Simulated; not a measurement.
## Will it converge? Li₃In₂

The cell (10 atoms) is Li₃In₂ as a thin unrelaxed slab with vacuum.

```xyz
10
Lattice="5.5387 0.0000 0.0000 0.0413 4.6952 0.0000 0.0000 0.0000 18.1696" Properties=species:S:1:pos:R:3 pbc="T T T"
Li    5.3264    0.1605    0.4514
Li    3.3722    2.5270    3.7350
Li    5.1702    0.3399    3.0348
Li    3.0215    2.6822    6.5319
Li    3.8439    2.5781    1.1802
Li    2.0118    4.6676    4.4890
In    0.8318    2.9224    2.3385
In    4.3183    0.1831    5.8182
In    2.3298    0.0422    1.5786
In    0.5010    2.4505    5.3867
```

Site labels below count the atoms in this order, from 1.

Level of theory: DFT, r2SCAN, PAW, plane waves, scalar-relativistic.

* Plane-wave cutoff: 500 eV
* k-point mesh: 5×5×1 (Γ-centred)
* Occupations: Gaussian smearing, 0.1 eV
* Spin: off

The starting density is a sum of atomic densities corrected by a trained network, so it is already close to self-consistency.

Default run: converged in 8 iterations, without spin polarisation. The search for lower states is off, and runs that name a mixer don't switch to direct minimisation.

What happens with linear mixing, β 1.0, Kerker (limit 60 iterations)?

Not converged after 60 iterations. The residual is still falling at the end, but too slowly: by 5.3 decades in 60 iterations (from 1.2e-01 to 5.6e-07 eV); the run has run out of iterations.

Outcome with cold smearing, width 0.3 eV (limit 60 iterations)?

Converged in 8 iterations: free energy shifted by +1.7 meV/atom, zero-width estimate shifted by +0.5 meV/atom, forces change by up to 0.070 eV/Å.

Outcome with Anderson, β 1.0, history 8, no preconditioner (limit 60 iterations)?

Converged in 11 iterations: the same free energy.

Timing: 4 timed runs behind this (inputs of 10 atoms; 1 unconverged or failed) lasted 30 s to 3.5 min of wall time each, on 2 threads of Arm Neoverse V2. Launch command: `dft run input.yaml --threads 2 --pin off --max-ram 5120MiB --backend cpu --events-out ev --progress --plain --runs-dir out`. The hosts were shared, so the times are rough. The program was a development build.
